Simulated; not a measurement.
The elements of this relaxed trial crystal are hidden behind letters.

```
lattice vectors (Å)
   2.7449   -3.8963    0.0000
   2.7449    3.8963    0.0000
   0.0000    0.0000    2.8267
fractional positions
X 0.0000 0.5000 0.0000
X 0.5000 0.0000 0.0000
X 0.5000 0.5000 0.5000
Z 0.0000 0.0000 0.5000
```

Method: DFT PBE, scalar-relativistic, plane waves, PAW. Cutoff 420 eV, Γ-centred 10×10×16 mesh (4-atom cell), Gaussian smearing of 0.10 eV, no spin polarisation.

- Space group: Cmmm (No. 65)
- Conventional cell: a = 5.490 Å, b = 7.793 Å, c = 2.827 Å
- Volume per atom: 15.12 Å³
- Density: 3.97 g/cm³
- Formation energy: −0.05 eV/atom
- Gap on the 10×10×16 mesh of the 4-atom cell: 0 eV (a metal)

Energies are uncorrected and count from the elements' standard states at the same level.

Q: X is a p-block element of period 3 and Z is a d-block element of period 4. Which elements are they?

A: X = Al, Z = Cu, so the formula is Al3Cu. Density times volume gives a mean mass of 3.97 × 15.12/1.6605 = 36.1 u per atom, and this set has 36.1 u. Al on a site of symmetry 2/m has 8 Al at 2.74–2.83 Å and 4 Cu at 2.77 Å; around Al on a site of symmetry mmm lie 2 Cu at 2.74 Å and 10 Al at 2.77–2.83 Å; Cu has 10 Al at 2.74–2.77 Å and 2 Cu at 2.83 Å. Other sets within the hints have nearly the same mass, so mass alone doesn't settle it; this one was computed.

A later test with randomly moved atoms came back to the same energy, though modes that don't fit the test's cell weren't probed.

Wall-clock times with 4 atoms in the input, where recorded: PBE single point, 1.8 s; PBE cell relaxation, 35 s. They ran on one thread of Arm Neoverse V2. Launch command: `dft run input.yaml --threads 1 --pin off --max-ram 3072MiB --backend cpu --events-out ev --progress --plain --runs-dir out`. The times give a sense of scale, and aren't a controlled comparison. The hosts were shared with other jobs. The program was a development build.
